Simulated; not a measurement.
Level of theory: DFT PBE, scalar-relativistic, plane waves, PAW. All cells share a 420 eV cutoff and Γ-centred k meshes spaced about 0.3 Å⁻¹ or finer (0.25 for metals, 2π included). No spin polarisation.

All energies are static (0 K, no zero-point motion).

Two relaxed structures of NaHF₂:

1.

```
CELL_PARAMETERS angstrom
3.19541 0.00000 0.00000
0.00000 2.57033 3.00270
0.00000 -2.57033 3.00270
ATOMIC_POSITIONS crystal
Na 0.00000 0.07191 0.07191
H 0.50000 0.70357 0.70357
F 0.50000 0.49872 0.94180
F 0.50000 0.94180 0.49872
```

2.

```
CELL_PARAMETERS angstrom
2.57782 -3.05768 0.00000
2.57782 3.05768 0.00000
0.00000 0.00000 6.32817
ATOMIC_POSITIONS crystal
Na 0.50000 0.50000 0.50000
Na 0.50000 0.50000 0.00000
H 0.87445 0.12555 0.25000
H 0.12555 0.87445 0.75000
F 0.63850 0.91944 0.25000
F 0.36150 0.08056 0.75000
F 0.08056 0.36150 0.25000
F 0.91944 0.63850 0.75000
```

Question: Which form is favoured at zero pressure, and by what margin per atom?

Answer: Cell 2 is lower, by 7 meV/atom. Cell 1 has space group Amm2 (No. 38), 12.3 Å³/atom and a gap of 6.22 eV on its mesh; cell 2 has space group Cmcm (No. 63), 12.5 Å³/atom and a gap of 6.26 eV. Counting F or H atoms around Na (for each partner element, those within 1.25 times its shortest distance or 1.15 times the sum of covalent radii, where it is the nearest in units of that sum or under 1.3; a plus sign parts groups by distance over the sum of covalent radii), cell 1 has Na 4+4 and cell 2 has Na 4. Both come from trial cells of a structure search, whose lowest cell (R-3m, 12.5 Å³/atom) lies 72 meV/atom below the lower of the two. The part of the Crystallography Open Database at hand lists NaHF2 in space group No. 166, which no cell shown has.

Kohn–Sham gaps at this level usually fall short of measured ones. With hydrogen, zero-point motion can shift such differences by 10 meV/atom or more. With atoms moved at random, cell 2 (by 29 meV/atom) fell into a lower structure. Cell 1 had no clear such test and can be a saddle point. Some candidate types were left out of the draw beforehand, so a known form may be missing.

Run times: 3 of the runs behind this (PBE cell relaxation; inputs of 4 to 8 atoms) took 22 to 54 s of wall time each, on one thread of Arm Neoverse V2. Launch command: `dft run input.yaml --threads 1 --pin off --max-ram 2560MiB --backend cpu --events-out ev --progress --plain --runs-dir out`. The hosts were shared with other jobs. The program was a development build.
